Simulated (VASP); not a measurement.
# CaSe in VASP: work function with LDA

Aim: the work function of CaSe with LDA.

All numbers are computed with VASP 6.6.1; they aren't measurements. Logs are shortened: lines on timing, memory, paths and dates and some standing lists are left out, and cuts for length are marked.

### Step 1. The slab as given

The cell holds a slab with vacuum, 12 atoms: a = 4.102 Å, b = 4.102 Å, c = 28.503 Å, α = 90.00°, β = 90.00°, γ = 90.00°.

The cell was built by a generator and needn't be a form met in nature.

### Step 2. Work function, LDA

Input file INCAR:

```
SYSTEM = CaSe
PREC     = Accurate       ! precision mode
ENCUT    = 520            ! plane-wave cutoff, eV
EDIFF    = 1E-6           ! SCF threshold, eV
ISMEAR   = 0              ! smearing method
SIGMA    = 0.03           ! smearing width, eV
LREAL    = .False.        ! projectors in reciprocal space
LASPH    = .True.         ! aspherical terms in the spheres
NELM     = 100            ! most SCF steps
ALGO     = Normal         ! electronic algorithm
ISIF     = 2              ! what is computed and relaxed
LWAVE    = .False.        ! write WAVECAR
LCHARG   = .True.         ! write CHGCAR
LDIPOL   = .True.       
IDIPOL   = 3            
DIPOL    = 0.5 0.5 0.500
LVHAR    = .True.       
LVACPOTAV= .True.       
KPAR     = 4
```

Input file KPOINTS:

```
Automatic mesh
0
Gamma
  6 6 1
  0 0 0
```

Input file POSCAR:

```
CaSe                                    
1.0
    4.1020961000      0.0000000000      0.0000000000
    0.0000000000      4.1020961000      0.0000000000
    0.0000000000      0.0000000000     28.5031000000
  Ca              Se            
     6     6
Direct
     0.0000000000000000    0.0000000000000000    0.2481573059515174
     0.5000000000000000    0.5000000000000000    0.3464541881906010
     0.0000000000000000    0.0000000000000000    0.4493602962518348
     0.5000000000000000    0.5000000000000000    0.5506397037481652
     0.0000000000000000    1.0000000000000000    0.6535458118093990
     0.5000000000000000    0.5000000000000000    0.7518426940484827
     0.5000000000000000    0.5000000000000000    0.2438627444691610
     0.0000000000000000    1.0000000000000000    0.3477534257050048
     0.5000000000000000    0.5000000000000000    0.4487760689309390
     0.0000000000000000    0.0000000000000000    0.5512239310690610
     0.5000000000000000    0.5000000000000000    0.6522465742949952
     0.0000000000000000    1.0000000000000000    0.7561372555308389
```

Potentials or basis: VASP PAW LDA potentials, release 64 (Ca_sv, Se).

Run with:

```console
> cat potpaw_LDA.64/Ca_sv/POTCAR potpaw_LDA.64/Se/POTCAR > POTCAR
> mpirun -np 4 vasp_std > vasp.out
```

OUTCAR:

```text
SYSTEM = CaSe
   PREC = Accurate
   ENCUT = 520
   EDIFF = 1E-6
   ISMEAR = 0
   LREAL = .False.
   LASPH = .True.
   NELM = 100
   ISIF = 2

 ion  position               nearest neighbor table
   1  0.000  0.000  0.248-   8 2.84   7 2.90   7 2.90   7 2.90   7 2.90
   2  0.500  0.500  0.346-   8 2.90   8 2.90   8 2.90   8 2.90   9 2.92   7 2.92
   3  0.000  0.000  0.449-   8 2.90   9 2.90   9 2.90   9 2.90   9 2.90  10 2.90
   4  0.500  0.500  0.551-  11 2.90  10 2.90  10 2.90  10 2.90  10 2.90   9 2.90
   5  0.000  0.000  0.654-  11 2.90  11 2.90  11 2.90  11 2.90  10 2.92  12 2.92
   6  0.500  0.500  0.752-  11 2.84  12 2.90  12 2.90  12 2.90  12 2.90
   7  0.500  0.500  0.244-   1 2.90   1 2.90   1 2.90   1 2.90   2 2.92
   8  0.000  0.000  0.348-   1 2.84   3 2.90   2 2.90   2 2.90   2 2.90   2 2.90
   9  0.500  0.500  0.449-   3 2.90   3 2.90   3 2.90   3 2.90   4 2.90   2 2.92
  10  0.000  0.000  0.551-   4 2.90   4 2.90   4 2.90   4 2.90   3 2.90   5 2.92
  11  0.500  0.500  0.652-   6 2.84   4 2.90   5 2.90   5 2.90   5 2.90   5 2.90
  12  0.000  0.000  0.756-   6 2.90   6 2.90   6 2.90   6 2.90   5 2.92

  LATTYP: Found a simple tetragonal cell.
 ALAT       =     4.1020961000
 C/A-ratio  =     6.9484232707

  Lattice vectors:

 A1 = (   4.1020961000,   0.0000000000,   0.0000000000)
 A2 = (   0.0000000000,   4.1020961000,   0.0000000000)
 A3 = (   0.0000000000,   0.0000000000,  28.5031000000)

Analysis of symmetry for initial positions (statically):
=====================================================================
 Subroutine PRICEL returns:
 Original cell was already a primitive cell.

 Routine SETGRP: Setting up the symmetry group for a
 simple tetragonal supercell.

 Subroutine GETGRP returns: Found 16 space group operations
 (whereof  8 operations were pure point group operations)
 out of a pool of 16 trial point group operations.

The static configuration has the point symmetry C_4v.
 The point group associated with its full space group is D_4h.

Analysis of symmetry for dynamics (positions and initial velocities):
=====================================================================
 Subroutine PRICEL returns:
 Original cell was already a primitive cell.

 Routine SETGRP: Setting up the symmetry group for a
 simple tetragonal supercell.

 Subroutine GETGRP returns: Found 16 space group operations
 (whereof  8 operations were pure point group operations)
 out of a pool of 16 trial point group operations.

The dynamic configuration has the point symmetry C_4v.
 The point group associated with its full space group is D_4h.

 Subroutine INISYM returns: Found 16 space group operations
 (whereof  8 operations are pure point group operations),
 and found     1 'primitive' translations

----------------------------------------------------------------------------------------

                                     Primitive cell

  volume of cell :     479.6271

  direct lattice vectors                    reciprocal lattice vectors
     4.102096100  0.000000000  0.000000000     0.243777809  0.000000000  0.000000000
     0.000000000  4.102096100  0.000000000     0.000000000  0.243777809  0.000000000
     0.000000000  0.000000000 28.503100000     0.000000000  0.000000000  0.035083903

  length of vectors
     4.102096100  4.102096100 28.503100000     0.243777809  0.243777809  0.035083903

  position of ions in fractional coordinates (direct lattice)
     0.000000000  0.000000000  0.248157306
     0.500000000  0.500000000  0.346454188
     0.000000000  0.000000000  0.449360296
     0.500000000  0.500000000  0.550639704
     0.000000000  0.000000000  0.653545812
     0.500000000  0.500000000  0.751842694
     0.500000000  0.500000000  0.243862744
     0.000000000  0.000000000  0.347753426
     0.500000000  0.500000000  0.448776069
     0.000000000  0.000000000  0.551223931
     0.500000000  0.500000000  0.652246574
     0.000000000  0.000000000  0.756137256

  ion indices of the primitive-cell ions
   primitive index   ion index
                 1           1
                 2           2
                 3           3
                 4           4
                 5           5
                 6           6
                 7           7
                 8           8
                 9           9
                10          10
                11          11
                12          12

----------------------------------------------------------------------------------------

 KPOINTS: Automatic mesh

Automatic generation of k-mesh.
 Grid dimensions read from file:
 generate k-points for:    6    6    1

 Generating k-lattice:

  Cartesian coordinates                     Fractional coordinates (reciprocal lattice)
     0.040629635  0.000000000  0.000000000     0.166666667  0.000000000  0.000000000
     0.000000000  0.040629635  0.000000000     0.000000000  0.166666667  0.000000000
     0.000000000  0.000000000  0.035083903     0.000000000  0.000000000  1.000000000

  Length of vectors
     0.040629635  0.040629635  0.035083903

  Shift w.r.t. Gamma in fractional coordinates (k-lattice)
     0.000000000  0.000000000  0.000000000

 Subroutine IBZKPT returns following result:
 ===========================================

 Found     10 irreducible k-points:

 Following reciprocal coordinates:
            Coordinates               Weight
  0.000000  0.000000  0.000000      1.000000
  0.166667  0.000000  0.000000      4.000000
  0.333333  0.000000  0.000000      4.000000
  0.500000  0.000000  0.000000      2.000000
  0.166667  0.166667  0.000000      4.000000
  0.333333  0.166667  0.000000      8.000000
  0.500000  0.166667  0.000000      4.000000
  0.333333  0.333333  0.000000      4.000000
  0.500000  0.333333  0.000000      4.000000
  0.500000  0.500000  0.000000      1.000000
   k-points           NKPTS =     10   k-points in BZ     NKDIM =     10   number of bands    NBANDS=     57
   number of dos      NEDOS =    301   number of ions     NIONS =     12
   total plane-waves  NPLWV = 221184
   dimension x,y,z NGX =    32 NGY =   32 NGZ =  216
   dimension x,y,z NGXF=    64 NGYF=   64 NGZF=  432
   ions per type =               6   6
   NGX,Y,Z   is equivalent  to a cutoff of  12.97, 12.97, 12.60 a.u.
   NGXF,Y,Z  is equivalent  to a cutoff of  25.94, 25.94, 25.20 a.u.
 SYSTEM =  CaSe
   PREC   = accura    normal or accurate (medium, high low for compatibility)
   ISTART =      0    job   : 0-new  1-cont  2-samecut
   ICHARG =      2    charge: 1-file 2-atom 10-const
   ISPIN  =      1    spin polarized calculation?
   LNONCOLLINEAR =      F non collinear calculations
   LSORBIT =      F    spin-orbit coupling
   LASPH  =      T    aspherical Exc in radial PAW
   ENCUT  =  520.0 eV  38.22 Ry    6.18 a.u.   7.63  7.63 53.00*2*pi/ulx,y,z
   NELM   =    100;   NELMIN=  2; NELMDL= -5     # of ELM steps
   EDIFF  = 0.1E-05   stopping-criterion for ELM
   LREAL  =      F    real-space projection
   EDIFFG = 0.1E-04   stopping-criterion for IOM
   NSW    =      0    number of steps for IOM
   IBRION =     -1    ionic relax: 0-MD 1-quasi-New 2-CG
   NFREE  =      0    steps in history (QN), initial steepest desc. (CG)
   ISIF   =      2    stress and relaxation
   ISYM   =      2    0-nonsym 1-usesym 2-fastsym
   POTIM  = 0.5000    time-step for ionic-motion
   TEBEG  =    0.0;   TEEND  =   0.0 temperature during run
   PSTRESS=    0.0 pullay stress
   NELECT =      96.0000    total number of electrons
   NUPDOWN=      -1.0000    fix difference up-down
   EMIN   =  10.00;   EMAX   =-10.00  energy-range for DOS
   EFERMI =   0.00;   METHOD = LEGACY
   ISMEAR =     0;   SIGMA  =   0.03  broadening in eV -4-tet -1-fermi 0-gaus
   EFERMI_NEDOS =   21; number of points for ismear=-14 and -15
   IALGO  =     38    algorithm
   IMIX   =      4    mixing-type and parameters
     AMIX     =   0.40;   BMIX     =  1.00
     AMIX_MAG =   1.60;   BMIX_MAG =  1.00
  volume/ion in A,a.u.               =      39.97       269.72
  Fermi-wavevector in a.u.,A,eV,Ry     =   0.957629  1.809657 12.477270  0.917053
  Thomas-Fermi vector in A             =   2.086664
   LORBIT       =      0    0 simple, 1 ext, 2 COOP (PROOUT), +10 PAW based schemes
   GGA     = CA    functional components
   LHFCALC =     F    Hartree Fock is set to
   AEXX    =    0.0000 exact exchange contribution
   IVDW    =     0    specifies the selected vdW correction
   LEPSILON=     F    determine dielectric tensor
   LRPA    =     F    only Hartree local field effects (RPA)
 non-spin polarized calculation
 Gauss-broadening in eV      SIGMA  =   0.03
  energy-cutoff  :      520.00
  volume of cell :      479.63
 maximum number of plane-waves:     12973
 NGX is ok and might be reduce to    32
   NGX = 15   NGY = 15   NGZ =105

 dipolmoment           0.000000      0.000000     -0.000000 electrons x Angstroem

 number of electron      96.0000017 magnetization

 dipolmoment           0.000000      0.000000      0.000000 electrons x Angstroem

 Free energy of the ion-electron system (eV)
  ---------------------------------------------------
  ext. energy  EPLUGINS =         0.00000000
  ---------------------------------------------------
  free energy    TOTEN  =       -62.43453294 eV

  energy without entropy =      -62.43453294  energy(sigma->0) =      -62.43453294

 E-fermi :  -0.0731     XC(G=0):  -6.4208

 val. band max:       -0.2303057351   @ k =   0.0000   0.0000   0.0000
 cond. band min:       1.5853136319   @ k =   0.0000   0.0000   0.0000
 fundamental gap:      1.8156193670
 Fermi energy:        -0.0730603414

 k-point     1 :       0.0000    0.0000    0.0000
  band No.  band energies     occupation
      1     -39.5728      2.00000
      2     -39.5728      2.00000
      3     -39.3045      2.00000
      4     -39.2976      2.00000
      5     -39.2726      2.00000
      6     -39.2725      2.00000
[... 49 lines left out ...]
     56       3.2091      0.00000
     57       3.4831      0.00000

 k-point     2 :       0.1667    0.0000    0.0000
  band No.  band energies     occupation
      1     -39.5719      2.00000
      2     -39.5719      2.00000
      3     -39.3031      2.00000
      4     -39.2971      2.00000
      5     -39.2718      2.00000
      6     -39.2718      2.00000
[... 49 lines left out ...]
     56       3.5344      0.00000
     57       3.6243      0.00000
[... 418 lines left out ...]
     56       4.4296      0.00000
     57       4.6088      0.00000

 k-point    10 :       0.5000    0.5000    0.0000
  band No.  band energies     occupation
      1     -39.5662      2.00000
      2     -39.5662      2.00000
      3     -39.2939      2.00000
      4     -39.2939      2.00000
      5     -39.2661      2.00000
      6     -39.2661      2.00000
[... 49 lines left out ...]
     56       4.4488      0.00000
     57       4.5856      0.00000

------------------------ aborting loop because EDIFF is reached ----------------------------------------

  FORCE on cell =-STRESS in cart. coord.  units (eV):
  Direction    XX          YY          ZZ          XY          YZ          ZX
  --------------------------------------------------------------------------------------
  -------------------------------------------------------------------------------------
  Total       -2.1036728     -2.1036728     -0.2341212      0.0000000      0.0000000      0.0000000
  in kB       -7.0272438     -7.0272438     -0.7820735      0.0000000      0.0000000      0.0000000
  external PRESSURE =      -4.9455204 kB  Pullay stress =       0.0000000 kB

 VOLUME and BASIS-vectors are now :
 -----------------------------------------------------------------------------
  energy-cutoff  :      520.00
  volume of cell :      479.63
      direct lattice vectors                 reciprocal lattice vectors
     4.102096100  0.000000000  0.000000000     0.243777809  0.000000000  0.000000000
     0.000000000  4.102096100  0.000000000     0.000000000  0.243777809  0.000000000
     0.000000000  0.000000000 28.503100000     0.000000000  0.000000000  0.035083903

 POSITION                                       TOTAL-FORCE (eV/Angst)
 -----------------------------------------------------------------------------------
      0.00000      0.00000      7.07325        -0.000000     -0.000000      0.006221
      2.05105      2.05105      9.87502        -0.000000     -0.000000     -0.000088
      0.00000      0.00000     12.80816        -0.000000     -0.000000      0.001592
      2.05105      2.05105     15.69494         0.000000      0.000000     -0.001592
      0.00000      0.00000     18.62808        -0.000000      0.000000      0.000088
      2.05105      2.05105     21.42985        -0.000000      0.000000     -0.006221
      2.05105      2.05105      6.95084        -0.000000      0.000000      0.002519
      0.00000      0.00000      9.91205        -0.000000      0.000000      0.006094
      2.05105      2.05105     12.79151        -0.000000      0.000000      0.003374
      0.00000      0.00000     15.71159        -0.000000     -0.000000     -0.003374
      2.05105      2.05105     18.59105        -0.000000     -0.000000     -0.006094
      0.00000      0.00000     21.55226        -0.000000     -0.000000     -0.002519
 -----------------------------------------------------------------------------------
    total drift:                                0.000000     -0.000000      0.000000

  FREE ENERGIE OF THE ION-ELECTRON SYSTEM (eV)
  ---------------------------------------------------
  free  energy   TOTEN  =       -62.4345329449 eV

  energy  without entropy=      -62.4345329449  energy(sigma->0) =      -62.43453294

 vacuum level on the upper side and lower side of the slab         4.687         4.687
```

Run time: 2.3 min. Hardware: 4 MPI ranks of Intel Xeon Platinum 8488C (Sapphire Rapids), shared host; peak memory 0.51 GiB.

Results:

```
Free energy                            : -62.4345 eV
Largest force                          : 0.006 eV/Å
Band gap on the k mesh                 : 1.82 eV, direct
Ionisation potential of the upper face : 4.92 eV
```

Forces on the atoms (eV/Å):
```
Ca   0.000  0.000  0.006
Ca   0.000  0.000  0.000
Ca   0.000  0.000  0.002
Ca   0.000  0.000 -0.002
Ca   0.000  0.000  0.000
Ca   0.000  0.000 -0.006
Se   0.000  0.000  0.003
Se   0.000  0.000  0.006
Se   0.000  0.000  0.003
Se   0.000  0.000 -0.003
Se   0.000  0.000 -0.006
Se   0.000  0.000 -0.003
```

Levels at points of the mesh, in eV from the valence-band top:
```
           k point  band 45  band 46  band 47  band 48  band 49  band 50  band 51  band 52
(0.00, 0.00, 0.00)    -0.12    -0.12     0.00     0.00     1.82     2.00     2.32     2.74
(0.50, 0.00, 0.00)    -1.06    -1.06    -1.02    -1.02     3.89     3.89     4.45     4.45
(0.50, 0.50, 0.00)    -1.09    -1.09    -0.62    -0.62     1.98     1.98     2.62     2.62
```
